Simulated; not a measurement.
Method: DFT PBE, scalar-relativistic, plane waves, PAW. All cells share a 420 eV cutoff and Γ-centred k meshes spaced at most about 0.3 Å⁻¹ (about 0.25 or finer for metals, 2π included). No spin polarisation.

Each guess is relaxed in cell and atoms at zero pressure, on a coarse mesh first where it starts far from rest and then on a converged one. The steps can't lower the symmetry of the start, but it can rise. Energies are static (0 K, no zero-point motion).

Two unrelaxed guesses for Sn3TeO2:

A.

```
CELL_PARAMETERS angstrom
4.26810 0.00000 0.00000
-2.13405 3.69628 0.00000
0.00000 0.00000 8.54838
ATOMIC_POSITIONS crystal
Sn 0.00000 0.00000 0.50000
Sn 0.33333 0.66667 0.00000
Sn 0.33333 0.66667 0.50000
Te 0.00000 0.00000 0.00000
O 0.66667 0.33333 0.23765
O 0.66667 0.33333 0.76235
```

B.

```
CELL_PARAMETERS angstrom
3.50400 0.00000 0.00000
0.00000 3.50400 0.00000
0.00000 0.00000 10.47595
ATOMIC_POSITIONS crystal
Sn 0.50000 0.50000 0.18374
Sn 0.50000 0.50000 0.50000
Sn 0.50000 0.50000 0.81626
Te 0.00000 0.00000 0.00000
O 0.00000 0.00000 0.33426
O 0.00000 0.00000 0.66574
```

Question: Where do they end, and which end is lower?

Answer: B ends lower, by 0.45 eV/atom. A: P-6m2 at 22.5 Å³/atom → P-6m2 at 24.8 Å³/atom; B: P4/mmm at 21.4 Å³/atom → P4/mmm at 22.1 Å³/atom. The shortest distance is 1.35 Å (O–O) in the end of A and 2.40 Å (Sn–O) in the end of B. The end of A holds O–O pairs (shortest 1.35 Å, as in superoxide); in the end of B the shortest O–O distance is 3.13 Å. End of A. Conventional cell: a = 5.209 Å, c = 6.332 Å. Around Sn on its first site lie 3 Sn at 3.01 Å, 6 O at 3.08 Å and 2 Te at 3.17 Å; around Te lie 5 Sn at 3.01–3.17 Å; O is surrounded by 1 O at 1.35 Å and 6 Sn at 3.08 Å; 2 more sites not described. End of B. Conventional cell: a = 3.131 Å, c = 13.555 Å. Sn on a site of symmetry 4mm has 4 O at 2.40 Å, 4 Sn at 3.13 Å and 1 Sn at 3.63 Å; Te has 4 Te at 3.13 Å; O is surrounded by 4 Sn at 2.40 Å, 4 O at 3.13 Å and 4 Sn at 3.50 Å; 1 more site not described.

Ends held by symmetry can be saddle points. Neither end is the lowest form computed: that has space group P6/mmm (No. 191) and lies 33 meV/atom below the better end. No dispersion correction is applied, so the spacing and binding between layers, chains or molecules are poorly described (P4/mmm), and this can change margins and order among such cells. These runs have no spin–orbit coupling, which can matter for Te. Some candidate types were left out of the draw beforehand, so a known form may be missing.
